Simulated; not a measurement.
# CrCuSe2: single point with LDA+U

The system is CrCuSe2.

```xyz
4
Lattice="1.8724 1.0811 6.7977 -1.8724 1.0811 6.7977 0.0000 -2.1621 6.7977" Properties=species:S:1:pos:R:3 pbc="T T T"
Cu    0.0000    0.0000   10.1965
Cr    0.0000    0.0000    0.0000
Se    0.0000    0.0000    5.4388
Se    0.0000    0.0000   14.9542
```

The cell comes from a database or a generator and needn't be the stable form of this composition.

```
Program             : unnamed code
Task                : single point
Functional          : LDA
Potentials or basis : all-electron LAPW, scalar-relativistic
Cutoff              : 253 eV (chosen from the basis error)
Basis error allowed : 0.002 eV/atom
k mesh              : 6 × 6 × 6
Occupations         : gaussian, width 0.05 eV
Spin                : collinear spin, program default start
Hubbard terms       : Cr d U = 3 eV, Cu d U = 3 eV
```

The pressure is -8.1 GPa. The largest force is 0.889 eV/Å and the band gap on the k mesh is none (metal or under the smearing width). The net moment is 3.01 μB per cell and the absolute moment is 4.04 μB per cell. The site moments are Cu -0.03; Cr +3.31; Se -0.19 μB.

Forces on the atoms (eV/Å):
```
Cu   0.000  0.000  0.000
Cr   0.000  0.000  0.000
Se   0.000  0.000 -0.889
Se   0.000  0.000  0.889
```

Stress tensor (GPa, compression positive):
```
-7.28  0.00  0.00
 0.00 -7.28  0.00
 0.00  0.00 -9.77
```

Levels at points of the mesh, in eV from the Fermi level:
Spin up:
```csv
k point,band 39,band 40,band 41,band 42,band 43,band 44,band 45,band 46
"(0.00, 0.00, 0.00)",-2.02,-0.88,-0.14,-0.14,1.38,2.12,2.12,4.48
"(0.00, 0.00, -0.50)",-2.06,-1.94,-1.46,-1.35,0.78,1.52,2.56,4.05
"(0.00, -0.50, -0.50)",-2.11,-1.98,-1.97,-1.41,1.10,1.86,2.00,3.27
"(-0.50, -0.50, -0.50)",-2.39,-1.54,0.07,0.07,1.96,1.96,3.73,4.67
```
Spin down:
```
              k point  band 37  band 38  band 39  band 40  band 41  band 42
   (0.00, 0.00, 0.00)    -1.00    -0.23    -0.23     1.15     2.58     2.58
  (0.00, 0.00, -0.50)    -1.91    -1.49    -1.33     2.27     2.63     2.96
 (0.00, -0.50, -0.50)    -1.96    -1.35    -0.93     1.10     2.33     3.18
(-0.50, -0.50, -0.50)    -1.98    -0.01    -0.01     2.55     2.55     3.01
```

Run time: 54 s on 4 threads of Intel(R) Xeon(R) Processor @ 2.50GHz (Skylake/Cascade Lake) (shared host), peak memory 0.77 GiB.

Caveat: the k mesh is thin for a metal, which can move the energy by tens of meV per atom; the magnetic state may not be the lowest; U is the effective U less J, on atomic orbitals that reach past the spheres. The state reached can hang on the start; a lower one may exist.
